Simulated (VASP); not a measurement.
# BaTiO₃: band structure

BaTiO₃, Amm2 (no. 38), 5 atoms in the cell. MS2; PAW potentials Ba_sv, Ti_sv, O (PBE set).

What the run is for: bands; k points a path segment: 32; Route: KPOINTS_OPT.

## Input

INCAR:
```
SYSTEM = BaTiO3
METAGGA = MS2
ISMEAR = 0
SIGMA = 0.03
LWAVE = .FALSE.
LCHARG = .FALSE.
NBANDS = 45
PREC = Accurate
LASPH = .TRUE.
LREAL = .FALSE.
ALGO = Normal
EDIFF = 1E-7
NELM = 120
GGA_COMPAT = .FALSE.
ENCUT = 640
EFERMI = MIDGAP
LMAXMIX = 4
LMIXTAU = .TRUE.
KPAR = 4
```

KPOINTS:
```
Automatic mesh
0
Gamma
  7 7 7
  0 0 0
```

KPOINTS_OPT:
```
path GXSRAZGYX1A1TY,ZT
32
line-mode
reciprocal
 0.0000000000  0.0000000000  0.0000000000  G
 0.0000000000  0.4985522663 -0.4985522663  X

 0.0000000000  0.4985522663 -0.4985522663  X
 0.0000000000  0.0000000000 -0.5000000000  S

 0.0000000000  0.0000000000 -0.5000000000  S
-0.5000000000  0.0000000000 -0.5000000000  R

-0.5000000000  0.0000000000 -0.5000000000  R
-0.5000000000  0.4985522663 -0.4985522663  A

-0.5000000000  0.4985522663 -0.4985522663  A
-0.5000000000  0.0000000000  0.0000000000  Z

-0.5000000000  0.0000000000  0.0000000000  Z
 0.0000000000  0.0000000000  0.0000000000  G

 0.0000000000  0.0000000000  0.0000000000  G
 0.0000000000 -0.5000000000 -0.5000000000  Y

 0.0000000000 -0.5000000000 -0.5000000000  Y
 0.0000000000 -0.4985522663 -0.5014477337  X1

 0.0000000000 -0.4985522663 -0.5014477337  X1
-0.5000000000 -0.4985522663 -0.5014477337  A1

-0.5000000000 -0.4985522663 -0.5014477337  A1
-0.5000000000 -0.5000000000 -0.5000000000  T

-0.5000000000 -0.5000000000 -0.5000000000  T
 0.0000000000 -0.5000000000 -0.5000000000  Y

-0.5000000000  0.0000000000  0.0000000000  Z
-0.5000000000 -0.5000000000 -0.5000000000  T
```

POSCAR:
```
BaTiO3
1.0
    3.9855000000      0.0000000000      0.0000000000
    0.0000000000      2.8369000000      2.8451500000
    0.0000000000     -2.8369000000      2.8451500000
Ba Ti O
1 1 3
Direct
    0.0000000000      0.0000000000      0.0000000000
    0.5000000000      0.5124000000      0.5124000000
    0.5000000000      0.9918400000      0.5052400000
    0.5000000000      0.5052400000      0.9918400000
    0.0000000000      0.4874000000      0.4874000000
```

Commands:
```
cat potpaw_PBE.64/Ba_sv/POTCAR potpaw_PBE.64/Ti_sv/POTCAR potpaw_PBE.64/O/POTCAR > POTCAR
mpirun -np 4 vasp_std > vasp.out
```

## Result

- Smallest gap over path and mesh (eV): 2.187
- Fermi level (eV): 4.674

Limits: MS2 gaps are mostly well below measured ones; spin-orbit coupling is off, though it shifts bands of the heavy elements by a tenth of an eV or more.

VASP 6.6.1 took 454 s on 4 cores (Intel Xeon 6975P-C (Granite Rapids)), a shared host.
